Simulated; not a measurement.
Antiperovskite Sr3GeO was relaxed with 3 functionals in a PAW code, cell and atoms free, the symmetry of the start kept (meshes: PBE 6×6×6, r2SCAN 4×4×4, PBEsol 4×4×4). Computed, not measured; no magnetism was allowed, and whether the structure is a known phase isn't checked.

The r2SCAN result:
```
Ge O Sr
1.0
     5.04512    0.00000    0.00000
     0.00000    5.04512    0.00000
     0.00000    0.00000    5.04512
Ge O Sr
1 1 3
Direct
  0.00000 0.00000 0.00000
  0.50000 0.50000 0.50000
  0.50000 0.50000 0.00000
  0.50000 0.00000 0.50000
  0.00000 0.50000 0.50000
```

It is cubic, Pm-3m (No. 221); a = 5.045 Å in the conventional setting, 25.68 Å³ an atom. Around Ge lie 12 Sr at 3.57 Å; around O lie 6 Sr at 2.52 Å; around Sr lie 2 O at 2.52 Å and 4 Ge at 3.57 Å.

Question: Order the functionals by the relaxed volume, smallest first.
A. PBE
B. PBEsol
C. r2SCAN

Answer: B (24.97 Å³/atom), C (25.68 Å³/atom), A (26.17 Å³/atom).

Question: What lattice does PBE give?

Answer: a = 5.077 Å; the volume differs by +1.9 % from r2SCAN's. Ge has 12 Sr at 3.59 Å; O has 6 Sr at 2.54 Å; Sr has 2 O at 2.54 Å and 4 Ge at 3.59 Å.

Question: How does the cell change with PBEsol?

Answer: a = 4.998 Å; the volume differs by -2.8 % from r2SCAN's. Around Ge lie 12 Sr at 3.53 Å; around O lie 6 Sr at 2.50 Å; around Sr lie 2 O at 2.50 Å and 4 Ge at 3.53 Å.

Question: Held at the r2SCAN cell, what mean stress does PBE find, and does its sign point to its own minimum?

Answer: Yes. PBE +0.91 GPa, and its relaxed volume is +1.9 % from r2SCAN's. Compression counts positive, so a positive stress asks for a larger cell.

Wall time of the runs with 5 atoms in the input: PBEsol relaxation, 3.9 s; PBE band structure, 4 s; r2SCAN relaxation, 9.3 s; PBE relaxation, 10 s. They ran on 2 threads of AMD EPYC 7R13 (Zen 3). Launch command: `dft run input.yaml --threads 2 --pin off --max-ram 20275MiB --backend cpu --events-out ev --progress --plain --runs-dir out`. The times give a sense of scale, and aren't a controlled comparison. The hosts were shared, so the times are rough. The program was a development build.
